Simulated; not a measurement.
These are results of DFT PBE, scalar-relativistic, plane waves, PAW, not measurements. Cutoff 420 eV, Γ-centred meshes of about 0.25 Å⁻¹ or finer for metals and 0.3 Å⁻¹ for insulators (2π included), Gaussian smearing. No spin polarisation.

Relaxed structures of Sr2Al2O, with energies over the first row. Coordination counts Al or Sr atoms around O (for each partner element, those within 1.25 times its shortest distance or 1.15 times the sum of covalent radii, where it is the nearest in units of that sum or under 1.3; a plus sign parts groups by distance over the sum of covalent radii).

| # | form | sites | V (Å³/atom) | coordination | ΔE (meV/atom) |
| --- | --- | --- | --- | --- | --- |
| 1 | Immm | Sr 4j; Al 4j; O 2a | 25.7 | O 4 | 0 |
| 2 | R-3m | Sr 6c; Al 6c; O 3a | 24.2 | O 6 | 2 |
| 3 | P-3m1 | Sr 2d; Al 2d; O 1a | 24.0 | O 6 | 14 |
| 4 | P3m1 | Sr 1c, 1b; Al 1a, 1c; O 1b | 28.1 | O 1+3 | 25 |

A further structure, relaxed alike:

```yaml
crystal:
  lattice:
    - [5.36331, 0.00000, 0.00000]
    - [0.00000, 11.26850, 0.00000]
    - [0.00000, 0.00000, 3.83680]
  atoms:
    - { symbol: Sr, position: [0.28978, 0.36353, 0.50000] }
    - { symbol: Sr, position: [0.21022, 0.86353, 0.50000] }
    - { symbol: Sr, position: [0.71022, 0.63647, 0.50000] }
    - { symbol: Sr, position: [0.78978, 0.13647, 0.50000] }
    - { symbol: Al, position: [0.70437, 0.90300, 0.00000] }
    - { symbol: Al, position: [0.79563, 0.40300, 0.00000] }
    - { symbol: Al, position: [0.29563, 0.09700, 0.00000] }
    - { symbol: Al, position: [0.20437, 0.59700, 0.00000] }
    - { symbol: O, position: [0.50000, 0.50000, 0.00000] }
    - { symbol: O, position: [0.00000, 0.00000, 0.00000] }
```

Q: Place it among the others.

A: It is the lowest, 56 meV/atom below row 1, with space group Pbam (No. 55) and 23.2 Å³/atom. Counting Al or Sr atoms around O, this cell has O 6 and row 1 has O 4. Around Sr lie 2 O at 2.70 Å, 6 Al at 3.29–3.35 Å, 2 Al at 3.56 Å and 5 Sr at 3.71–3.84 Å; Al is surrounded by 1 O at 1.93 Å, 1 Al at 3.10 Å, 6 Sr at 3.29–3.35 Å and 2 Sr at 3.56 Å; O is surrounded by 2 Al at 1.93 Å and 4 Sr at 2.70 Å.

The k mesh leaves some 4 meV/atom of noise in the energy of each metallic cell. A magnetic state wasn't ruled out in cells without spin, among them P-3m1. Trial moments fell under 0.15 μB along the way in Pbam, Immm, R-3m, P-3m1 and P3m1; another start might hold them. With atoms moved at random, row 2 (by 84 meV/atom) fell into a lower structure and row 1 came back. Row 3, row 4 and the further cell had no clear such test and can be saddle points. Some types were kept out of the candidates beforehand, so the set may lack a known form.

Wall times with 5 to 10 atoms in the input, where recorded: PBE single point (10 runs), 3.6 to 17 s each; PBE cell relaxation (5 runs), 41 s to 3 min each. They ran on one thread of AMD EPYC 9R45 (Zen 5). Launch command: `dft run input.yaml --threads 1 --pin off --max-ram 2560MiB --backend cpu --events-out ev --progress --plain --runs-dir out`. The times give a sense of scale, and aren't a controlled comparison. The hosts were shared, and the program was a development build.
